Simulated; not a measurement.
## What a change of settings does to a run on ZrTi

The cell was built from the L10 type and relaxed in the same program; it needn't be a known or the stable phase. The listed cell was then made from it by scaling, straining or moving an atom.

First run: DFT, PBEsol, all-electron LAPW, scalar-relativistic.

Command: `dft run input.yaml --threads 1 --pin off --max-ram 2048MiB --backend cpu --events-out ev --progress --plain --runs-dir out` The run took 76 s on 1 thread of AMD EPYC (Zen 3), with other jobs on the host, peak memory 0.64 GiB.

```yaml
crystal:
  lattice:
    - [3.0885247382, 0.0, 0.0]
    - [0.0, 3.0885247382, 0.0]
    - [0.0, 0.0, 4.2072899745]
  atoms:
    - { symbol: Ti, position: [0.0, 0.0, 0.0] }
    - { symbol: Zr, position: [0.5, 0.5, 0.5] }
kpoints:
  mp_grid: { grid: [13, 13, 10] }
scf:
  occupations: { method: fermi_dirac, width: 0.05 }
hamiltonian:
  xc: pbesol
  pseudopotentials: { kind: all_electron, lapw: { basis_error: 0.00025 } }
output:
  forces: true
  stress: true
  eigenvalues: true
```

Result: converged; pressure -2.90 GPa; no gap on the k mesh; 10 SCF iterations.

The input is then changed:

```diff
@@ -10,5 +10,5 @@
   mp_grid: { grid: [13, 13, 10] }
 scf:
-  occupations: { method: fermi_dirac, width: 0.05 }
+  occupations: { method: gaussian, width: 0.05 }
 hamiltonian:
   xc: pbesol
```

Problem. What does the second run give?

Solution. It converged; energy at zero smearing +0.5 meV/atom from the first run; pressure -2.94 GPa; no gap on the k mesh; 10 SCF iterations.
